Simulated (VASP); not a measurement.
# La₂O₃: self-consistent run

La₂O₃, P3m1 (no. 156), 5 atoms in the cell. PBE; PAW potentials La, O (PBE set).

The cell is changed on purpose: last atom moved by 0.08 Å along z, cell strained by +1.5% along z.

What the run is for: forces.

## Input

INCAR:
```
SYSTEM = La2O3
  ADDGRID = .FALSE.
  ALGO = Normal
  EDIFF = 1E-8
  EFERMI = MIDGAP
  ENCUT = 840
  GGA = PE
  GGA_COMPAT = .FALSE.
  ISIF = 2
  ISMEAR = 0
  LASPH = .TRUE.
  LCHARG = .FALSE.
  LMAXMIX = 6
  LREAL = .FALSE.
  LWAVE = .FALSE.
  NBANDS = 46
  NELM = 200
  PREC = Accurate
  SIGMA = 0.03
```

KPOINTS:
```
Automatic mesh
0
Gamma
  10 10 6
  0 0 0
```

POSCAR:
```
La2O3
1.0
    3.9307778780      0.0000000000      0.0000000000
   -1.9653889390      3.4041534990      0.0000000000
    0.0000000000      0.0000000000      6.2036328228
La O
2 3
Direct
    0.3333333300      0.6666666700      0.2462356800
    0.6666666700      0.3333333300      0.7537643200
    0.0000000000      0.0000000000      0.0000000000
    0.3333333300      0.6666666700      0.6458906500
    0.6666666700      0.3333333300      0.3671984500
```

Commands:
```
cat potpaw_PBE.64/La/POTCAR potpaw_PBE.64/O/POTCAR > POTCAR
mpirun -np 1 vasp_std > vasp.out
```

## Result

- Pressure (GPa): -0.15
- Gap on the mesh (eV): 3.786
- Fermi level (eV): 7.703

Levels at the zone centre (eV from the valence top there):

| 1 | 2 | 3 |
|---|---|---|
| -0.332 | 0.000 | 4.356 |

The largest force is 0.646 eV/A.

VASP 6.6.1 took 645 s on 1 core (Intel Xeon Platinum 8259CL @ 2.50GHz (Skylake/Cascade Lake)), a shared host.
